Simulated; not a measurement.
Level of theory: DFT PBE, scalar-relativistic, plane waves, PAW. Cutoff 420 eV, Γ-centred meshes of about 0.25 Å⁻¹ or finer for metals and 0.3 Å⁻¹ for insulators (2π included), Gaussian smearing. These runs have no spin polarisation.

All energies are static (0 K, no zero-point motion).

Two relaxed structures of Nb₂MoN₃:

A.

```yaml
crystal:
  lattice:
    - [5.08345, 0.00000, 0.00000]
    - [-2.54173, 4.40240, 0.00000]
    - [0.00000, 0.00000, 2.86223]
  atoms:
    - { symbol: Nb, position: [0.33333, 0.66667, 0.00000] }
    - { symbol: Nb, position: [0.66667, 0.33333, 0.00000] }
    - { symbol: Mo, position: [0.00000, 0.00000, 0.00000] }
    - { symbol: N, position: [0.33241, 0.00000, 0.50000] }
    - { symbol: N, position: [0.66759, 0.66759, 0.50000] }
    - { symbol: N, position: [0.00000, 0.33241, 0.50000] }
```

B.

```yaml
crystal:
  lattice:
    - [2.93910, 0.00000, 0.00000]
    - [-1.46955, 2.54534, 0.00000]
    - [0.00000, 0.00000, 8.57493]
  atoms:
    - { symbol: Nb, position: [0.00000, 0.00000, 0.66862] }
    - { symbol: Nb, position: [0.00000, 0.00000, 0.33138] }
    - { symbol: Mo, position: [0.00000, 0.00000, 0.00000] }
    - { symbol: N, position: [0.33333, 0.66667, 0.83751] }
    - { symbol: N, position: [0.33333, 0.66667, 0.16249] }
    - { symbol: N, position: [0.33333, 0.66667, 0.50000] }
```

Question: Which placement of the atoms is lower in energy, and by how much?

Answer: A is lower, by 28 meV/atom. The two share one framework of sites and differ in which element sits where. A has Nb and Mo ordered on tungsten carbide sites, space group P-62m (No. 189), 10.7 Å³/atom and no gap on its mesh; B has Nb and Mo ordered on tungsten carbide sites, space group P-6m2 (No. 187), 10.7 Å³/atom and no gap. Counting N atoms around Mo and Nb (those within 1.25 times the shortest such distance or 1.15 times the sum of covalent radii, 1.27 where that leaves under three), A and B both have Nb 6, Mo 6. Both come from trial cells of a structure search.

The k mesh leaves some 4 meV/atom of noise in the energy of each metallic cell. Trial moments fell under 0.15 μB along the way in P-62m and P-6m2; another start might hold them. With atoms moved at random, A came back. B had no clear such test and can be a saddle point.

Wall-clock times, where recorded: PBE cell relaxation (4 runs, 6 atoms), 21 to 39 s each on one thread; PBE phonon run, 7.2 min on 3 threads. They ran on Intel Xeon Platinum 8488C (Sapphire Rapids). Launch command of the longest: `dft run input.yaml --threads 3 --pin off --max-ram 7680MiB --backend cpu --events-out ev --progress --plain --runs-dir out`. This isn't a like-for-like benchmark. The hosts were shared, so the times are rough. The program was a development build.
